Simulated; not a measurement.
Computed with DFT PBE, scalar-relativistic, plane waves, PAW. All cells share a 420 eV cutoff and Γ-centred k meshes spaced at most about 0.3 Å⁻¹ (about 0.25 or finer for metals, 2π included). No spin polarisation in the final relaxations.

All energies are static (0 K, no zero-point motion). All come from trial cells, and lower structures may exist.

Question: Order these relaxed structures of AlIn₅N₆ by energy, lowest first, with the energy over the lowest of them.
A.

```cif
data_structure
_symmetry_space_group_name_H-M 'P-3m1'
_symmetry_Int_Tables_number 164
_cell_length_a 3.2543
_cell_length_b 3.2543
_cell_length_c 16.0439
_cell_angle_alpha 90.000
_cell_angle_beta 90.000
_cell_angle_gamma 120.000
_cell_volume 147.15
loop_
_atom_site_label
_atom_site_type_symbol
_atom_site_symmetry_multiplicity
_atom_site_Wyckoff_symbol
_atom_site_fract_x
_atom_site_fract_y
_atom_site_fract_z
_atom_site_occupancy
Al1 Al 1 a 0.00000 0.00000 0.00000 1
In1 In 2 d 0.66667 0.33333 0.67131 1
In2 In 1 b 0.00000 0.00000 0.50000 1
In3 In 2 d 0.66667 0.33333 0.15725 1
N1 N 2 c 0.00000 0.00000 0.75712 1
N2 N 2 d 0.33333 0.66667 0.58571 1
N3 N 2 d 0.33333 0.66667 0.06825 1
```

B.

```cif
data_structure
_symmetry_space_group_name_H-M 'P4/mmm'
_symmetry_Int_Tables_number 123
_cell_length_a 3.2775
_cell_length_b 3.2775
_cell_length_c 13.8374
_cell_angle_alpha 90.000
_cell_angle_beta 90.000
_cell_angle_gamma 90.000
_cell_volume 148.64
loop_
_atom_site_label
_atom_site_type_symbol
_atom_site_symmetry_multiplicity
_atom_site_Wyckoff_symbol
_atom_site_fract_x
_atom_site_fract_y
_atom_site_fract_z
_atom_site_occupancy
Al1 Al 1 b 0.00000 0.00000 0.50000 1
In1 In 2 g 0.00000 0.00000 0.82691 1
In2 In 2 h 0.50000 0.50000 0.65700 1
In3 In 1 c 0.50000 0.50000 0.00000 1
N1 N 1 a 0.00000 0.00000 0.00000 1
N2 N 2 h 0.50000 0.50000 0.82818 1
N3 N 2 g 0.00000 0.00000 0.64993 1
N4 N 1 d 0.50000 0.50000 0.50000 1
```

Answer: A (0 meV/atom), B (19 meV/atom). Forms: A Al and In ordered on rock salt sites, P-3m1; B Al and In ordered on rock salt sites, P4/mmm. Counting N atoms around Al and In (those within 1.25 times the shortest such distance or 1.15 times the sum of covalent radii; a plus sign parts nearer from farther groups): A has Al 6, In 6; B has Al 2+4, In 6. Even the lowest lies +0.16 eV/atom against the elements.

Cells relaxed within their symmetry can be saddle points. Some structure types and database cells were kept out of the candidates from the start, so a known form may be missing.

Of two of the runs behind this (PBE cell relaxation; inputs of 12 atoms), the shorter needed 2.2 min of wall time and the longer 5.1 min, on one thread of Arm Neoverse V1. Launch command: `dft run input.yaml --threads 1 --pin off --max-ram 2560MiB --backend cpu --events-out ev --progress --plain --runs-dir out`. The hosts were shared with other jobs. The program was a development build.
